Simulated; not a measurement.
# BaO at 6.3 GPa: from Born charge to LO–TO splitting and polaron coupling

Level of theory: DFT PBE, scalar-relativistic, plane waves, PAW. Cutoff 420 eV, 8×8×8 k-points (Γ-centred), fixed occupations. No spin polarisation. Phonons by linear response, acoustic sum rule imposed.

The cell is fixed (symmetry leaves no force on the atoms) and stands under 6.3 GPa:
```
CELL_PARAMETERS angstrom
3.26150 0.00000 0.00000
0.00000 3.26150 0.00000
0.00000 0.00000 3.26150
ATOMIC_POSITIONS crystal
Ba 0.00000 0.00000 0.00000
O 0.50000 0.50000 0.50000
```

The cell is the ideal cubic caesium chloride prototype; this isn't the usual structure of the compound. Spin–orbit coupling is left out, which matters for heavy elements.

Linear response gives ν_TO = 63.4 cm⁻¹, Born charges ±2.926 e (positive on Ba) and ε∞ = 5.320. The primitive cell holds 34.694 Å³, and the masses are 137.327 and 15.999 amu.

Question: Find ν_LO and the static dielectric constant.

Answer: The long-wave field adds a restoring force: ω_LO² − ω_TO² = Z*²e²/(ε_vac ε∞ μV). In these units ν_LO² − ν_TO² = 4.92064×10⁷ Z*²/(μ V ε∞) cm⁻², with μ = m₁m₂/(m₁ + m₂) = 14.330 amu: 159318 cm⁻². So ν_LO = √(63.4² + 159318) = 404.1 cm⁻¹, and the run gives 404.1. Lyddane–Sachs–Teller then gives ε0 = ε∞ (ν_LO/ν_TO)² = 216.23, against 216.27 in the run (it forms both from the same three quantities, so the match checks the arithmetic only). Between ν_TO and ν_LO the dielectric function is negative and an undamped crystal reflects fully: a reststrahlen band from 24.7 to 157.8 μm.

Question: What do the Clausius–Mossotti polarisability and the Szigeti charge come to?

Answer: With the Lorentz local field, α = (3V/4π)(ε∞ − 1)/(ε∞ + 2) = 4.89 Å³ for the pair, and e_S = 3Z*/(ε∞ + 2) = 1.20 e. The Born charge includes the electrons' response to the dipole's own local field, and e_S takes that enhancement out. The Lorentz field assumes point-like polarisable ions, a poor picture once ε∞ is this large, since the electron clouds then overlap or are shared, so both numbers are formal here.

Question: How strongly does a slow electron couple to the LO mode?

Answer: For one isotropic parabolic band, Fröhlich's constant is α_F = (1/ε∞ − 1/ε0) √(m* Ry/ħω_LO), with Ry = 13.606 eV, ħω_LO = 50.1 meV and m* in free-electron masses: α_F = 0.1834 × 16.48 × √m* = 3.02 √m*. The band mass isn't part of this run; for m* = 0.1, 0.3 and 1 it gives 0.96, 1.65, 3.02. In weak coupling the polaron lies α_F ħω_LO below the band edge (83 meV at m* = 0.3) with a mass m*(1 + α_F/6); past α_F of about 5 or 6 that expansion fails. A semilocal functional's ε∞ tends to be too large, which taken alone lowers α_F.

Cost: 1 run of about 0.65 core-minutes, on Arm Neoverse N1 (shared hosts).